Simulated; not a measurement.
The calculation used DFT PBE, scalar-relativistic, plane waves, PAW. All cells share a 420 eV cutoff and Γ-centred k meshes spaced about 0.3 Å⁻¹ or finer (0.25 for metals, 2π included). No spin polarisation in the final relaxations.

These are static total energies at zero pressure. All come from trial cells, and lower structures may exist.

Question: Which of these relaxed structures of ZrWSe3 is the lowest in energy?
A.

Space group P3m1 (No. 156). a = 3.407 Å, b = 3.407 Å, c = 10.663 Å, α = 90.00°, β = 90.00°, γ = 120.00°
```tsv
atom	site	symmetry	x	y	z
Zr	1a	3m.	0.0000	0.0000	0.5140
W	1c	3m.	0.6667	0.3333	0.1396
Se	1c	3m.	0.6667	0.3333	0.6767
Se	1b	3m.	0.3333	0.6667	0.3076
Se	1b	3m.	0.3333	0.6667	0.9872
```

B.

Space group R-3:H (No. 148). a = 6.456 Å, b = 6.456 Å, c = 18.193 Å, α = 90.00°, β = 90.00°, γ = 120.00°
```tsv
atom	site	symmetry	x	y	z
Zr	6c	3.	0.0000	0.0000	0.3305
W	6c	3.	0.0000	0.0000	0.1712
Se	18f	1	0.6688	0.9898	0.0890
```

C.

Space group P-3m1 (No. 164). a = 3.431 Å, b = 3.431 Å, c = 24.061 Å, α = 90.00°, β = 90.00°, γ = 120.00°
```
atom  site  symmetry       x       y       z
  Zr    2d       3m. 0.6667  0.3333  0.9474
   W    2d       3m. 0.3333  0.6667  0.6531
  Se    2d       3m. 0.6667  0.3333  0.7212
  Se    2d       3m. 0.6667  0.3333  0.5849
  Se    2c       3m. 0.0000  0.0000  0.8760
```

Answer: C. It has space group P-3m1 (No. 164); the next, B, with space group R-3 (No. 148), lies 30 meV/atom higher. Counting Se atoms around W and Zr (those within 1.25 times the shortest such distance or 1.15 times the sum of covalent radii, 1.27 where that leaves under three), the lowest has Zr 3, W 6 and the next has Zr 6, W 6.

Weakly bound directions are ill-defined at this level, which has no dispersion term (P-3m1, P3m1), and this can change margins and order among such cells. Spin–orbit coupling, which can matter for W, is left out. With atoms moved at random, P-3m1 came back. Without a clear test, and held by symmetry: R-3 and P3m1.

Some types were kept out of the candidates beforehand, so the set may lack a known form.

Run times: 6 of the runs behind this (PBE cell relaxation; inputs of 5 to 10 atoms) needed 39 s to 8.8 min of wall time each (median 2.4 min), on one thread of Arm Neoverse V1. Launch command: `dft run input.yaml --threads 1 --pin off --max-ram 2560MiB --backend cpu --events-out ev --progress --plain --runs-dir out`. The hosts were shared, and the program was a development build.
